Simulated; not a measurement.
Theory: DFT PBE, scalar-relativistic, plane waves, PAW. All cells share a 420 eV cutoff and Γ-centred k meshes spaced at most about 0.3 Å⁻¹ (about 0.25 or finer for metals, 2π included). No spin polarisation.

Temperature and zero-point effects are left out.

Compare these two cells of Hg₂Pb, each relaxed at this level.

A.

Space group P-3m1 (No. 164). a = 3.499 Å, b = 3.499 Å, c = 8.054 Å, α = 90.00°, β = 90.00°, γ = 120.00°
| atom | site | symmetry | x | y | z |
| --- | --- | --- | --- | --- | --- |
| Hg | 2d | 3m. | 0.3333 | 0.6667 | 0.3435 |
| Pb | 1a | -3m. | 0.0000 | 0.0000 | 0.0000 |

B.

Space group Pn-3m:1 (No. 224). a = 6.696 Å, b = 6.696 Å, c = 6.696 Å, α = 90.00°, β = 90.00°, γ = 90.00°
```
atom  site  symmetry       x       y       z
  Hg    4b      .-3m  0.2500  0.2500  0.2500
  Pb    2a      -43m  0.0000  0.0000  0.0000
```

Problem. Which is lower in energy, and by how much?

Solution. A is lower, by 193 meV/atom. A has Hg and Pb ordered on fcc sites, space group P-3m1 (No. 164), 28.5 Å³/atom and no gap on its mesh; B has the cuprite type, space group Pn-3m (No. 224), 50.0 Å³/atom and no gap. Counting all near atoms (those within 1.25 times the shortest distance at each site), A has Hg 12, Pb 12 and B has Hg 2, Pb 4. The denser one is the lower, and pressure would at first widen the difference. In A, Hg has 3 Hg at 3.23 Å, 3 Pb at 3.43 Å and 6 Hg at 3.50 Å; around Pb lie 6 Hg at 3.43 Å and 6 Pb at 3.50 Å. In B, Hg has 2 Pb at 2.90 Å; Pb has 4 Hg at 2.90 Å. Both come from invented guesses.

Spin–orbit coupling, which can matter for Hg and Pb, is left out. Cells relaxed within their symmetry can be saddle points.
